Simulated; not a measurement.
input.yaml

```yaml
crystal:
  lattice:
    - [2.4627721737, 0.0, 0.0]
    - [-1.2313860869, 2.1328232662, 0.0]
    - [0.0, 0.0, 3.8838467591]
  atoms:
    - { symbol: Fe, position: [0.3333333333, 0.6666666667, 0.25] }
    - { symbol: Fe, position: [0.6666666667, 0.3333333333, 0.75] }
hamiltonian:
  xc: blyp
  pseudopotentials:
    kind: paw
    paw:
      Fe: "pseudopotentials/Fe.paw"
basis:
  ecutwfc: 420
  fft_grid_basis: typed
kpoints:
  mp_grid: { grid: [16, 16, 9], shift: [0, 0, 0] }
magnetization:
  spin_polarized: false
scf:
  occupations: { method: fermi_dirac, width: 0.1 }
  lower_state_search: "off"
output:
  stress: true
  write_density: true
  write_potential: true
  elf: true
  volumetric_format: npy
```

Output

```
Engine: dft, aarch64-unknown-linux-gnu
Pseudopotentials: kind: paw
Pseudopotential: Fe, paw, valence charge 16, recommended cutoff 420 eV (normal) 
Functional definition: BLYP
  parameter beta = 0.0042
  parameter a = 0.04918
  parameter b = 0.132
  parameter c = 0.2533
  parameter d = 0.349
  exchange = b88_x(beta = beta)
  correlation = lyp_c(a = a, b = b, c = c, d = d)
Crystal: 2 atoms, lattice volume = 20.401 Å³
Basis set: ecut = 420 eV, 391 PW (Γ), exchange–correlation on 36×36×54 points (8 copies of the dense FFT grid, shifted against one another)
Bands: 20, of which v1, the nominal top of the filled ones, is band 16 counted from 1 (15 counted from 0)
Symmetry: 24 space group operations
Space group: P63/mmc (ITA 194), of the structure as read, at distance tolerance 2.7e-5 Å
k-points: 150 of 2304
Non-local potential: Fe, projectors of the file, l = 0: 3, l = 1: 2, l = 2: 3, l = 3: 1
PAW form: soft (Blöchl's): semilocal exchange-correlation on the pseudo side does not see the compensation charge
PAW frozen core: Fe, regenerated for the run's functional, and the local potential with it (the file was generated under x = pbe(κ = 0.804, μ = 0.2195149727645171), c = pbe(β = 0.06672455060314922))
PAW one-centre angular grid: Fe, 590 points (default); XC on 64 Gauss nodes
Initial density: superposition of atomic densities (neutral atoms: chi_scale 0, normalization atom), corrected by the library's trained network
Initial wavefunctions: pseudopotential atomic-orbital guess
Functional: x = b88, c = lyp
SCF iter   1: F=—  HF=-8976.144516 eV  |F-HF|=—  |Δ(HF+E_count)|=         —  Δρ=3.20e-2  dr2=1.48e-1  ethr=1.77e-3  ⟨swp⟩=4.8  Hψ=24625  notcnv=0  defer=84
automatic band count: the SCF goes on with 24 bands, as 20 were too few: the levels above may hold too much charge
SCF iter   2: F=—  HF=-8976.122947 eV  |F-HF|=—  |Δ(HF+E_count)|=   2.16e-2  Δρ=1.61e-2  dr2=4.10e-2  ethr=4.62e-4  ⟨swp⟩=2.0  Hψ=5509  notcnv=0  defer=128
SCF iter   3: F=—  HF=-8976.114990 eV  |F-HF|=—  |Δ(HF+E_count)|=   7.96e-3  Δρ=1.74e-3  dr2=4.86e-4  ethr=1.28e-4  ⟨swp⟩=2.3  Hψ=4736  notcnv=0  defer=128
SCF iter   4: F=—  HF=-8976.114957 eV  |F-HF|=—  |Δ(HF+E_count)|=   3.33e-5  Δρ=2.97e-4  dr2=6.83e-6  ethr=1.52e-6  ⟨swp⟩=2.0  Hψ=4593  notcnv=0  defer=128
SCF iter   5: F=—  HF=-8976.114951 eV  |F-HF|=—  |Δ(HF+E_count)|=   5.81e-6  Δρ=1.46e-4  dr2=1.24e-6  ethr=2.14e-8  ⟨swp⟩=2.0  Hψ=4843  notcnv=0  defer=128
SCF iter   6: F=-8976.114950 eV  HF=-8976.114950 eV  |F-HF|=8.48e-9  |Δ(HF+E_count)|=   5.92e-7  Δρ=1.47e-5  dr2=2.29e-8  ethr=3.13e-10  ⟨swp⟩=9.9  Hψ=23244  notcnv=0
SCF 1 converged in 6 iterations: F = -8976.114950 eV  dr2 = 2.29e-8
SCF converged after 6 iterations
Free energy (F): -8976.114950 eV
Harris-Foulkes:  -8976.114950 eV  (|F-HF|=8.48e-9)
Internal energy: -8976.030133 eV  (E = F + TS)
E sigma→0 (E₀):  -8976.072542 eV
Entropy (-TS):   -0.084817 eV (-42.408 meV/atom)
Fermi energy:    21.525151 eV
--- Per-component energies (eV) ---
  E_band       = -336.050145
  E_kinetic    = 712.201579
  E_local      = -3861.802877  (includes V_loc(G=0)·N_el)
  E_nonlocal   = 424.760048
  E_hartree    = 1640.483266
  E_xc         = -235.318579
  E_vxc        = -302.607988  (∫ρ·V_xc dr)
  E_paw        = -2748.059695  (= ΣΔE_a)
  E_vpaw       = -589.557081  (= ΣTr[D̂ρ^β])
  E_aug_tail   = 0.001829  (compensation charges beyond the density's cutoff)
  E_ewald      = -4908.315604
  E_core_change = 0.019898  (= ΣΔE_core)
  E_smearing   = -0.084817  (= −TS)
  E_closure    = -0.000000  (closes the sum)
  Σ components = -8976.114950   (vs F -8976.114950, Δ=0.00e0)
--- Stress (GPa, compression-positive) ---
       11.235974       0.000000       0.000000
        0.000000      11.235974       0.000000
        0.000000       0.000000      11.884455
  P = ⅓ Tr σ = 11.4521 GPa (114.521 kbar)
--- Band table (eV; the first three rows and the last of 150) ---
  k-point 0: bands = ["-65.5099", "-65.3718", "-31.9582", "-31.4066", "-31.4066", "-31.3067", "-31.3067", "-31.2941", "12.7039", "16.6074", "19.8605", "19.8605", "20.0069", "20.3284", "20.3284", "20.6530", "20.6530", "22.2459", "22.2459", "22.2812", "30.3564", "43.2060", "46.6657", "47.3310"]
  k-point 1: bands = ["-65.5057", "-65.3760", "-31.9387", "-31.4036", "-31.4036", "-31.3147", "-31.3098", "-31.3098", "12.8440", "16.5945", "19.7996", "19.7996", "19.9570", "20.2731", "20.2731", "20.7796", "20.7796", "21.8170", "22.2445", "22.2445", "31.0585", "43.1227", "46.3556", "47.0081"]
  k-point 2: bands = ["-65.4938", "-65.3880", "-31.8825", "-31.3950", "-31.3950", "-31.3739", "-31.3185", "-31.3185", "13.2545", "16.5077", "19.7033", "19.7033", "19.8207", "20.1313", "20.1313", "20.8359", "21.0644", "21.0644", "22.2205", "22.2205", "32.7907", "42.8711", "45.6059", "45.6414"]
  k-point 149: bands = ["-65.3644", "-65.3626", "-31.8091", "-31.8053", "-31.6573", "-31.6217", "-31.4086", "-31.4022", "17.9615", "18.0330", "18.4478", "18.4530", "19.3087", "19.3771", "20.7372", "20.9490", "22.2556", "22.3242", "27.9665", "28.3629", "30.3987", "31.2125", "33.0514", "33.2901"]
```

Run time: the BLYP equation of state behind this (2 atoms in its input) needed 3.2 s of wall time on 2 threads (processor not recorded). The program was a development build.
